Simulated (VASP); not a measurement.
# Settings for CdS: self-consistent run

CdS, I4mm (no. 107), 2 atoms in the cell. PBEsol; PAW potentials Cd, S (PBE set). VASP 6.6.1. The cell is changed on purpose: last atom moved by 0.04 Å along z, cell strained by -1.0% along z.

Wanted: energy within 2 meV/atom; forces within 0.01 eV/Å.

What the run is for: forces.

POSCAR:
```
CdS
1.0
    0.0000000000      2.7532440000      2.7257115600
    2.7532440000      0.0000000000      2.7257115600
    2.7532440000      2.7532440000      0.0000000000
Cd S
1 1
Direct
    0.0000000000      0.0000000000      0.0000000000
    0.5072641600      0.5072641600      0.4927358400
```

The series start from Plane-wave cutoff (eV): 360; k-point mesh: 7 × 7 × 7; Precision mode (PREC): Accurate; Bands in all (NBANDS): 19; Electronic algorithm: ALGO=Normal. Each series keeps the choices made before it, and each single choice may use up half of a tolerance.

## Plane-wave cutoff (eV)

| Plane-wave cutoff (eV) | Energy less reference (meV/atom) | Forces, largest deviation (eV/Å) | SCF iterations | Time (s) |
|---|---|---|---|---|
| 220 | 123.4 | 0.013 | 12 | 5.3 |
| 280 | 4.3 | 0.002 | 12 | 7.6 |
| 320 | 1.4 | 0.001 | 12 | 7.4 |
| 360 | 1.6 | 0.000 | 12 | 7.5 |
| 410 | 0.9 | 0.000 | 12 | 11 |
| 480 | 0.4 | 0.000 | 13 | 11 |
| 580 | 0.2 | 0.000 | 13 | 13 |
| 720 (reference) | 0.0 | 0.000 | 13 | 23 |

Chosen: 410, the loosest value from which every tighter one stays within half of the tolerance.

## k-point mesh

| k-point mesh | Energy less reference (meV/atom) | Forces, largest deviation (eV/Å) | SCF iterations | Time (s) |
|---|---|---|---|---|
| 2 × 2 × 2 | 904.9 | 0.014 | 19 | 3.5 |
| 3 × 3 × 3 | 152.6 | 0.008 | 12 | 3.0 |
| 4 × 4 × 4 | 42.9 | 0.004 | 14 | 5.2 |
| 5 × 5 × 5 | 12.4 | 0.002 | 13 | 6.1 |
| 6 × 6 × 6 | 4.0 | 0.001 | 12 | 8.5 |
| 7 × 7 × 7 | 1.5 | 0.001 | 12 | 11 |
| 9 × 9 × 9 | 0.2 | 0.000 | 13 | 20 |
| 11 × 11 × 11 | 0.0 | 0.000 | 13 | 32 |
| 14 × 14 × 14 (reference) | 0.0 | 0.000 | 13 | 60 |

Chosen: 9 × 9 × 9.

## Precision mode (PREC)

| Precision mode (PREC) | Energy less reference (meV/atom) | Forces, largest deviation (eV/Å) | SCF iterations | Time (s) |
|---|---|---|---|---|
| Low | 0.6 | 0.002 | 13 | 9.5 |
| Normal | 0.0 | 0.000 | 13 | 9.5 |
| Accurate (reference) | 0.0 | 0.000 | 13 | 20 |

Chosen: Low.

## Bands in all (NBANDS)

| Bands in all (NBANDS) | Energy less reference (meV/atom) | Forces, largest deviation (eV/Å) | SCF iterations | Time (s) |
|---|---|---|---|---|
| 10 | 0.0 | 0.000 | 13 | 5.6 |
| 11 | 0.0 | 0.000 | 13 | 6.1 |
| 13 | 0.0 | 0.000 | 13 | 6.7 |
| 15 | 0.0 | 0.000 | 13 | 8.0 |
| 19 | 0.0 | 0.000 | 13 | 9.5 |
| 29 (reference) | 0.0 | 0.000 | 12 | 13 |

Chosen: 10.

## Electronic algorithm

| Electronic algorithm | Energy less reference (meV/atom) | Forces, largest deviation (eV/Å) | SCF iterations | Time (s) |
|---|---|---|---|---|
| ALGO=Normal | 0.0 | 0.000 | 13 | 5.6 |
| ALGO=Fast | 0.0 | 0.000 | 14 | 5.9 |
| ALGO=VeryFast | 0.0 | 0.000 | 19 | 7.2 |
| ALGO=All ISEARCH=1 | 0.0 | 0.000 | 15 | 6.5 |
| ALGO=All ISEARCH=0 | 0.0 | 0.000 | 15 | 6.3 |
| ALGO=Damped TIME=0.4 | 0.0 | 0.000 | 22 | 7.3 |
| ALGO=Damped TIME=0.1 | 0.0 | 0.000 | 38 | 11 |

Chosen: ALGO=Normal; no other choice that stays within half of the tolerance saves 30 % of the time.

## All choices together

| Input | Energy less reference (meV/atom) | Forces, largest deviation (eV/Å) | Time (s) |
|---|---|---|---|
| the program's defaults (naive) | 47.5 | 0.007 | 1.1 |
| chosen settings | 1.7 | 0.003 | 5.6 |
| reference settings throughout | 0.0 | 0.000 | 175 |

The tolerance is met.

Values of the reference run: Forces: 0, 0, 0.06181, 0, 0, -0.06181 eV/Å.

## The input

INCAR:
```
SYSTEM = CdS
ALGO     = Normal         ! electronic algorithm
EDIFF    = 1E-6           ! SCF threshold, eV
EFERMI   = MIDGAP       
ENCUT    = 410            ! plane-wave cutoff, eV
GGA      = PS             ! functional
GGA_COMPAT= .False.      
ISIF     = 2              ! what is computed and relaxed
ISMEAR   = 0              ! smearing method
LASPH    = .True.         ! aspherical terms in the spheres
LCHARG   = .False.        ! write CHGCAR
LREAL    = .False.        ! projectors in reciprocal space
LWAVE    = .False.        ! write WAVECAR
NBANDS   = 10             ! bands
NELM     = 120            ! most SCF steps
PREC     = Low            ! precision mode
SIGMA    = 0.03           ! smearing width, eV
```

KPOINTS:
```
Automatic mesh
0
Gamma
  9 9 9
  0 0 0
```

Commands:
```
cat potpaw_PBE.64/Cd/POTCAR potpaw_PBE.64/S/POTCAR > POTCAR
mpirun -np 1 vasp_std > vasp.out
```

Limits: this is another structure than the stable one of the compound.

The chosen input took VASP 6.6.1 5.6 s on 1 core (AMD EPYC 9R45 (Zen 5)), a shared host.

## An input that fails: damping step far too long

The electronic loop stops at its limit of 50 steps.

Changes against the starting input:
```
- ALGO = Normal
- NELM = 120
+ ALGO = Damped
+ NELM = 50
+ TIME = 4.0
```
